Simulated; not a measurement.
# CsHg (NaTl type) from its elements: all-electron against pseudopotential results

```yaml
crystal:
  lattice:
    - [0.00000, 4.09266, 4.09266]
    - [4.09266, 0.00000, 4.09266]
    - [4.09266, 4.09266, 0.00000]
  atoms:
    - { symbol: Cs, position: [0.12500, 0.12500, 0.12500] }
    - { symbol: Cs, position: [0.87500, 0.87500, 0.87500] }
    - { symbol: Hg, position: [0.37500, 0.37500, 0.37500] }
    - { symbol: Hg, position: [0.62500, 0.62500, 0.62500] }
```

The cell comes from a relaxation on PAW files under the same functional, begun from a prototype that needn't be the stable phase.

Computed with an electronic-structure code; functional LDA, scalar-relativistic. Settings: a Γ-centred 6×6×6 k mesh, Fermi–Dirac smearing of 0.05 eV, no spin polarisation. Methods: LAPW: all electrons, basis error target 0.5 meV/atom; PAW: frozen-core files, cutoff 420 eV.

The elements are taken as Cs bcc, Hg alpha-Hg, each relaxed on PAW files under the same functional and computed by the same method as the compound; zero-point and thermal terms are left out.

Spin–orbit coupling is left out, which matters for the heavy atoms. The PAW files were made under PBE.

**Question.** What is the formation energy by LAPW, and how far do the other methods lie from it?

**Answer.** -0.145 eV/atom; PAW +0.1 meV/atom. The compound is bound against these elements; other compounds of the system weren't compared.

**Question.** Give the LAPW value for one formula unit in kJ/mol.

**Answer.** -0.145 eV/atom × 2 atoms × 96.485 kJ/(mol·eV) = -28.0 kJ/mol, at zero temperature and without zero-point motion.

**Question.** What Bader charges does the PAW density give?

**Answer.** Cs1 +0.55 e, Hg3 -0.55 e.

Run times: of two timed runs behind this (inputs of 4 atoms), the shorter needed 24 s of wall time and the longer 98 s, on one thread of Arm Neoverse V1. Launch command: `dft run input.yaml --threads 1 --pin off --max-ram 3072MiB --backend cpu --events-out ev --progress --plain --runs-dir out`. The hosts were shared with other jobs. The program was a development build.
